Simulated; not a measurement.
All numbers below come from an electronic-structure code, DFT PBE, scalar-relativistic, plane waves, PAW. All cells share a 420 eV cutoff and Γ-centred k meshes spaced at most about 0.3 Å⁻¹ (about 0.25 or finer for metals, 2π included). No spin polarisation.

All energies are static (0 K, no zero-point motion).

Problem. Order these relaxed structures of Nb3C5 by energy, lowest first, with the energy over the lowest of them.
1.

```
CELL_PARAMETERS angstrom
-1.61751 1.61751 7.98822
1.61751 -1.61751 7.98822
1.61751 1.61751 -7.98822
ATOMIC_POSITIONS crystal
Nb 0.00000 0.00000 0.00000
Nb 0.64184 0.64184 0.00000
Nb 0.35816 0.35816 0.00000
C 0.13745 0.13745 0.00000
C 0.22303 0.22303 0.00000
C 0.86255 0.86255 0.00000
C 0.77697 0.77697 0.00000
C 0.50000 0.50000 0.00000
```

2.

```
CELL_PARAMETERS angstrom
2.11037 -5.41062 0.00000
2.11037 5.41062 0.00000
0.00000 0.00000 9.76470
ATOMIC_POSITIONS crystal
Nb 0.15092 0.84908 0.96295
Nb 0.15092 0.84908 0.53705
Nb 0.72811 0.27189 0.75000
Nb 0.84908 0.15092 0.03705
Nb 0.84908 0.15092 0.46294
Nb 0.27189 0.72811 0.25000
C 0.92701 0.07299 0.81678
C 0.66724 0.33276 0.95784
C 0.92701 0.07299 0.68322
C 0.66724 0.33276 0.54216
C 0.07299 0.92701 0.18322
C 0.33276 0.66724 0.04216
C 0.07299 0.92701 0.31678
C 0.33276 0.66724 0.45784
C 0.18602 0.81398 0.75000
C 0.81398 0.18602 0.25000
```

3.

```
CELL_PARAMETERS angstrom
3.07070 0.00000 0.00000
0.00000 3.07070 0.00000
0.00000 0.00000 9.67402
ATOMIC_POSITIONS crystal
Nb 0.50000 0.50000 0.22038
Nb 0.50000 0.50000 0.77962
Nb 0.00000 0.00000 0.50000
C 0.00000 0.00000 0.13898
C 0.50000 0.50000 0.57330
C 0.50000 0.50000 0.42670
C 0.00000 0.00000 0.86102
C 0.00000 0.00000 0.00000
```

Solution. 3 (0 meV/atom), 1 (69 meV/atom), 2 (256 meV/atom). Forms: cell 3 P4/mmm; cell 1 I4/mmm; cell 2 Cmcm. Counting C atoms around Nb (those within 1.25 times the shortest such distance or 1.15 times the sum of covalent radii, 1.27 where that leaves under three; a plus sign parts nearer from farther groups; a slash parts the counts of unlike sites): cell 3 has Nb 1+4/8; cell 1 has Nb 6/6+4; cell 2 has Nb 4+1/6. Cell 3 holds C–C units of three or more atoms (shortest 1.34 Å); cell 1 holds C–C pairs (shortest 1.37 Å); cell 2 holds C–C pairs (shortest 1.30 Å). All come from invented guesses. Even the lowest of the cells shown lies +0.17 eV/atom against the elements.

Cells relaxed within their symmetry can be saddle points. Some types were kept out of the candidates beforehand, so the set may lack a known form.
